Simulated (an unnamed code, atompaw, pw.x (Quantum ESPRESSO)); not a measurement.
**Equation-of-state test of one PAW (atompaw) potential (Li)**

lithium, PAW, made with atompaw 4.2.0.5 (PBE, scalar-relativistic). Core [He], reference 2s1 2p0. Waves: 2s (bound): rc 2.60 bohr; 2s channel at 0.75 Ry: rc 2.60 bohr; 2p (bound, empty): rc 3.00 bohr; 2p channel at 2.2 Ry: rc 3.00 bohr; 3d channel at 0.2 Ry: rc 3.00 bohr. Local part: troulliermartins scheme with l = 3 at 1 Ry, radius 2.40 bohr. Core correction: smooth core density matched at 2.85 bohr. Augmentation charge: besselshape compensation charge, radius 2.40 bohr; PAW radius 3.00 bohr; waves and projectors: custom polynom2 7 10 vanderbiltortho.

Crystal test: diamond Li in pw.x 7.5, no spin, 8³ k-points, Fermi–Dirac smearing 0.01 Ry, cutoffs 40/400 Ry. The reference is all-electron LAPW (unnamed code) with the same functional, mesh and smearing; V0 and B0 come from Birch–Murnaghan fits to the pressures at five volumes. Errors are pseudo minus all-electron; Δ is the rms difference of the E(V) curves that follow from these fits, minima aligned, over ±6 % about the mean V0. Mesh and smearing are coarse, so the numbers serve the comparison and aren't converged zero-temperature values; the lattice is a test structure that the element need not adopt.

All-electron: a0 = 5.932 Å (V0 = 26.09 Å³/atom), B0 = 5.4 GPa.

**Question.** How far does the potential miss the all-electron equation of state?

**Answer.** mean pressure error (GPa): +0.09; a0 (Å): 5.964; a0 error (%): +0.54; B0 error (%): +4.3; Δ (meV/atom): 0.5. The largest radius (3.00 bohr) exceeds half the bond length (2.43 bohr), so the spheres overlap, which is one possible source of error among others. This is a poor potential for the solid.

```csv
V (Å³/atom),P all-electron (GPa),P pseudo (GPa)
24.857,0.28,0.40
25.511,0.12,0.23
26.165,-0.02,0.07
26.819,-0.14,-0.06
27.473,-0.26,-0.19
```

**Question.** At the middle volume, how do free energy and pressure move when the wave cutoff is lowered (ecutrho held at 400 Ry)?

**Answer.**

```
cutoff (Ry)  shift of F (meV/atom)  shift of P (GPa)
         18                   +0.5             -0.00
         24                   +0.3             -0.00
         32                   +0.1             +0.00
```

The run at the middle volume (29 k-points, 12 iterations) took about 13 s on one core of a shared host (Intel(R) Xeon(R) 6975P-C, 192 threads, 1512 GiB, load 77).
